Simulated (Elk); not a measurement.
# An alchemical path at a fixed count of electrons

Fractional nuclear charges stand for the mean of neighbouring elements (the virtual-crystal approximation); no such atom exists.

The cell is held:

```
cell (Å)
  3.5511 0.0000 0.0000
  0.0000 3.5511 0.0000
  0.0000 0.0000 3.5511
atom  nuclear charge  fractional position
  1  82.39  0.0000 0.0000 0.0000
  2  51.61  0.5000 0.5000 0.5000
```

The cell is a prototype at a set volume, not relaxed; it needn't be the stable phase.

Computed with Elk 11.2.3 (with local patches); functional PBEsol, scalar-relativistic. Settings: a Γ-centred 10×10×10 k mesh, Fermi–Dirac smearing of 0.054 eV, R·Kmax = 7.5, lmax = 8, sphere radii Z=82.39 2.40, Z=51.61 2.40 bohr, no spin polarisation. Methods: all-electron APW+lo with Dirac cores.

Spin–orbit coupling is left out of the bands (the Dirac cores keep it), which matters for the heavy atoms. Elk's basis wasn't converged run by run.

Atoms 1, 2 change charge, one up and one down. A fractional atom takes the basis of the next heavier element. N(EF) comes from the interpolated density of states, gaps from the mesh and a band path.

```json
{"charges": "79.39 (Au–Hg), 54.61 (Xe–Cs)", "gap (eV)": "0.00", "N(EF), interpolated DOS (states/eV/atom)": "0.04", "sphere electrons − Z, atom 1": "-1.780", "interstitial electrons": "?"}
{"charges": "80.89 (Hg–Tl), 53.11 (I–Xe)", "gap (eV)": "0.00", "N(EF), interpolated DOS (states/eV/atom)": "0.28", "sphere electrons − Z, atom 1": "-2.191", "interstitial electrons": "4.777"}
{"charges": "81.39 (Tl–Pb), 52.61 (Te–I)", "gap (eV)": "0.00", "N(EF), interpolated DOS (states/eV/atom)": "0.41", "sphere electrons − Z, atom 1": "-2.362", "interstitial electrons": "4.920"}
{"charges": "82.39 (Pb–Bi), 51.61 (Sb–Te)", "gap (eV)": "0.00", "N(EF), interpolated DOS (states/eV/atom)": "0.63", "sphere electrons − Z, atom 1": "-2.647", "interstitial electrons": "5.161"}
```

(1) Fill in "interstitial electrons" for the row "79.39 (Au–Hg), 54.61 (Xe–Cs)".

(2) One more run of the series gave gap (eV) = 0.00, N(EF), interpolated DOS (states/eV/atom) = 0.55, sphere electrons − Z, atom 1 = -2.514, interstitial electrons = 5.052. Which charges did it have?

Results:

(1) 4.579.

(2) 81.89 (Tl–Pb), 52.11 (Te–I). Neighbours weren't tried against these numbers.

Timing: 5 timed runs behind this (inputs of 2 atoms) took 43 to 63 s of wall time each (median 50 s), on one thread of Arm Neoverse N1. Launch command: `OMP_NUM_THREADS=1 elk`. The hosts were shared with other jobs.
